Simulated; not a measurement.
The elements of this relaxed trial crystal are hidden behind letters.

```
lattice vectors (Å)
   3.1595    0.0000    0.0000
  -1.5797    2.7362    0.0000
   0.0000    0.0000    8.6697
fractional positions
X 0.3333 0.6667 0.2500
X 0.6667 0.3333 0.7500
Z 0.0000 0.0000 0.0000
Z 0.0000 0.0000 0.5000
```

Theory: DFT PBE, scalar-relativistic, plane waves, PAW. Settings of the last relaxation (4-atom cell): 420 eV, 12×12×4 k points, Gaussian smearing of 0.10 eV, no spin polarisation.

| Property | Result |
| --- | --- |
| Space group | P6_3/mmc (No. 194) |
| Conventional cell | a = 3.159 Å, c = 8.670 Å |
| Volume per atom | 18.74 Å³ |
| Density | 13.60 g/cm³ |
| Energy over the elements | −0.09 eV/atom |
| Gap on the 12×12×4 mesh of the 4-atom cell | 0 eV (a metal) |

Energies are uncorrected and count from the elements' standard states at the same level.

**Question.** X is a d-block element of period 6 and Z is a d-block element of period 5. Which elements are they?

**Answer.** X = Hg, Z = Pd, so the formula is HgPd. Density times volume gives a mean mass of 13.60 × 18.74/1.6605 = 153.5 u per atom, and this set has 153.5 u. Among the elements that the hints allow, noble gases aside, only these give it. Around Hg lie 6 Pd at 2.83 Å and 6 Hg at 3.16 Å; Pd is surrounded by 6 Hg at 2.83 Å and 6 Pd at 3.16 Å.

Spin–orbit coupling, which can matter for Hg, is left out. A structure relaxed within its symmetry needn't be a true minimum. Another cell of the same search, in P4/mmm, lies 93 meV/atom lower, so this cell isn't the stable form at this level.

Wall time of the runs, where recorded: PBE single point (4 atoms), 4.3 s; PBE cell relaxation (3 runs, 2 to 4 atoms), 13 to 27 s each. They ran on one thread of Intel Xeon 6975P-C (Granite Rapids). Launch command: `dft run input.yaml --threads 1 --pin off --max-ram 2560MiB --backend cpu --events-out ev --progress --plain --runs-dir out`. The times give a sense of scale, and aren't a controlled comparison. The hosts were shared, so the times are rough. The program was a development build.
